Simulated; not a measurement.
Energy ranking of Li4Zr3O structures

Method: DFT PBE, scalar-relativistic, plane waves, PAW. Settings: cutoff 420 eV, Γ-centred meshes spaced at most about 0.3 Å⁻¹, and about 0.25 Å⁻¹ or finer for metals (2π included), Gaussian smearing. No spin polarisation.

Formation energies are uncorrected and refer to the elements' standard structures at the same level (O₂ as a molecule).

All energies are static (0 K, no zero-point motion). Only the structures computed here compete, so a lower one can exist. For metals, differences of a few meV/atom aren't resolved.

Invented guesses were relaxed alike, and ends that match in structure were merged. ΔE counts from the first row. Coordination counts Li or Zr atoms around O (for each partner element, those within 1.25 times its shortest distance or 1.15 times the sum of covalent radii, where it is the nearest in units of that sum or under 1.3).

| # | reached from | type and space group | atoms | Å³/atom | coordination | ΔE (meV/atom) | gap on mesh (eV) |
| --- | --- | --- | --- | --- | --- | --- | --- |
| 1 | a cell proposed by chemical analogy | I4/mmm (No. 139) | 8 | 18.6 | O 6 | 0 | 0.00 |
| 2 | a cell proposed by chemical analogy | P3m1 (No. 156) | 8 | 19.7 | O 6 | 39 | 0.00 |
| 3 | Sm3YS4 type (C2/m) | C2/m (No. 12) | 8 | 18.3 | O 6 | 62 | 0.00 |
| 4 | a cell proposed by chemical analogy | P-3m1 (No. 164) | 8 | 18.6 | O 6 | 63 | 0.00 |
| 5 | a cell proposed by chemical analogy | P4/mmm (No. 123) | 8 | 16.3 | O 8 | 104 | 0.00 |

The lowest: Space group I4/mmm (No. 139), tetragonal, a = 3.170 Å, c = 29.690 Å. Around Li on its first site lie 4 Li at 2.90 Å, 4 Li at 3.17 Å and 4 Zr at 3.20 Å; Li on its second site is surrounded by 12 Li at 2.90–3.17 Å; around Zr on a site of symmetry 4mm lie 1 O at 2.30 Å, 8 Zr at 3.17–3.21 Å and 4 Li at 3.20 Å; Zr on a site of symmetry 4/mmm has 4 O at 2.24 Å and 12 Zr at 3.17–3.21 Å; around O lie 6 Zr at 2.24–2.30 Å. Its energy over the elements is −0.58 eV/atom. It lies below the elements, which doesn't yet make it stable against other compounds or structures. An observed structure of this formula, if there is one, may be missing.

```
CELL_PARAMETERS angstrom
-1.58495 1.58495 14.84481
1.58495 -1.58495 14.84481
1.58495 1.58495 -14.84481
ATOMIC_POSITIONS crystal
Li 0.84572 0.84572 0.00000
Li 0.28351 0.28351 0.00000
Li 0.15428 0.15428 0.00000
Li 0.71649 0.71649 0.00000
Zr 0.57755 0.57755 0.00000
Zr 0.42245 0.42245 0.00000
Zr 0.00000 0.00000 0.00000
O 0.50000 0.50000 0.00000
```

The second: Space group P3m1 (No. 156), trigonal, a = 3.207 Å, c = 17.735 Å. Li on its first site is surrounded by 9 Li at 3.07–3.21 Å and 3 Zr at 3.13 Å; Li on its second site is surrounded by 9 Li at 3.08–3.21 Å and 3 Zr at 3.24 Å; around Zr on its first site lie 3 O at 2.32 Å, 3 Li at 3.13 Å and 9 Zr at 3.21–3.30 Å; O is surrounded by 6 Zr at 2.27–2.32 Å; 4 more sites not described. Counting Li or Zr atoms around O, the first and the second both have O 6. Cells relaxed within their symmetry can be saddle points. Some structure types and database cells were kept out of the candidates from the start, so a known form may be missing.
